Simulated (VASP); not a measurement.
BN: single point with r2SCAN

**Experimental background.**

From a printed reference work, monograph, for a bulk crystal of BN at 300 K: band gap 6.4 eV (indirect).

BN:

```
B N
1.0
     0.00000    1.80482    1.80482
     1.80482    0.00000    1.80482
     1.80482    1.80482    0.00000
B N
1 1
Cartesian
  0.0000 0.0000 0.0000
  0.9024 0.9024 0.9024
```

```yaml
Program: VASP 6.6.1
Task: single point
Functional: r2SCAN
Potentials_or_basis: VASP PAW PBE potentials, release 64 (B_h, N_h)
Cutoff: 1460 eV
k_mesh: 12 × 12 × 12
Occupations: gaussian, width 0.01 eV
Spin: no spin polarisation
```

- Pressure: -0.4 GPa
- Band gap on the k mesh: 5.00 eV (least direct gap 9.57 eV)

Levels at points of the mesh, in eV from the valence-band top:
| k point | band 2 | band 3 | band 4 | band 5 | band 6 | band 7 |
| --- | --- | --- | --- | --- | --- | --- |
| (0.00, 0.00, 0.00) | 0.00 | 0.00 | 0.00 | 9.57 | 9.57 | 9.57 |
| (0.50, 0.00, 0.00) | -11.11 | -2.02 | -2.02 | 10.85 | 11.51 | 11.51 |
| (0.50, 0.50, 0.00) | -9.34 | -5.11 | -5.11 | 5.00 | 9.84 | 19.36 |

Wall time 2.8 min on 1 thread of AMD EPYC 7R43 64-Core Processor (Zen 3), on a shared host, peak memory 0.16 GiB.

Measured gap of BN: 6.4 eV (indirect; 300 K; a printed reference work, monograph). This calculation gives 5.00 eV (-1.40 eV). The value is that of r2SCAN on a finite k mesh, which can miss the band edges, without temperature or zero-point motion.

Caveat: the PAW data sets were made with another functional, which shifts forces and pressure a little.
